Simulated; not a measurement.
Computed with DFT PBE, scalar-relativistic, plane waves, PAW, and for the lanthanide a 4f-in-core norm-conserving potential. Settings: cutoff 660 eV, Γ-centred meshes spaced at most about 0.3 Å⁻¹, and about 0.25 Å⁻¹ or finer for metals (2π included), Gaussian smearing. No spin polarisation.

These are static total energies at zero pressure.

Two forms of LiPr3N2 were relaxed alike.

A.

```
Li Pr N
1.0
    -2.45974    2.45974    6.01615
     2.45974   -2.45974    6.01615
     2.45974    2.45974   -6.01615
Li Pr N
1 3 2
Direct
  0.00000 0.00000 0.00000
  0.75000 0.25000 0.50000
  0.25000 0.75000 0.50000
  0.50000 0.50000 0.00000
  0.69827 0.69827 0.00000
  0.30173 0.30173 0.00000
```

B.

```
Li Pr N
1.0
     3.66474    0.00000    0.00000
    -1.83237    3.17376    0.00000
     0.00000    0.00000   12.09746
Li Pr N
1 3 2
Direct
  0.00000 0.00000 0.00000
  0.33333 0.66667 0.26243
  0.66667 0.33333 0.73757
  0.00000 0.00000 0.50000
  0.33333 0.66667 0.63296
  0.66667 0.33333 0.36704
```

**Question.** Which is lower in energy, and by how much?

**Answer.** B is lower, by 113 meV/atom. A has space group I4/mmm (No. 139), 24.3 Å³/atom and no gap on its mesh; B has space group P-3m1 (No. 164), 23.5 Å³/atom and no gap. Counting N atoms around Li and Pr (those within 1.25 times the shortest such distance or 1.15 times the sum of covalent radii, 1.27 where that leaves under three; a plus sign parts nearer from farther groups; the shortest distance is added where it exceeds 1.18 times the sum of covalent radii; a slash parts the counts of unlike sites), A has Li 2+8 from 3.6 Å, Pr 2/4 and B has Li 6+6 from 4.9 Å, Pr 3/6. The denser one is the lower, and pressure would at first widen the difference. In A, around Li lie 4 Pr at 3.48 Å, 2 N at 3.63 Å and 8 Pr at 3.89 Å; Pr on a site of symmetry -4m2 has 4 N at 2.54 Å, 4 Pr at 3.48 Å, 4 Li at 3.89 Å and 4 Pr at 3.89 Å; N has 1 Pr at 2.39 Å, 4 Pr at 2.54 Å and 1 Li at 3.63 Å; 1 more site not described. In B, Li has 6 Li at 3.66 Å and 6 Pr at 3.82 Å; Pr on a site of symmetry 3m has 3 N at 2.47 Å, 9 Pr at 3.57–3.66 Å and 3 Li at 3.82 Å; around N lie 3 Pr at 2.47 Å and 3 Pr at 2.66 Å; 1 more site not described. Both come from invented guesses.

Cells relaxed within their symmetry can be saddle points.

The lanthanide is trivalent by construction, without f bands, f moments or other valences.
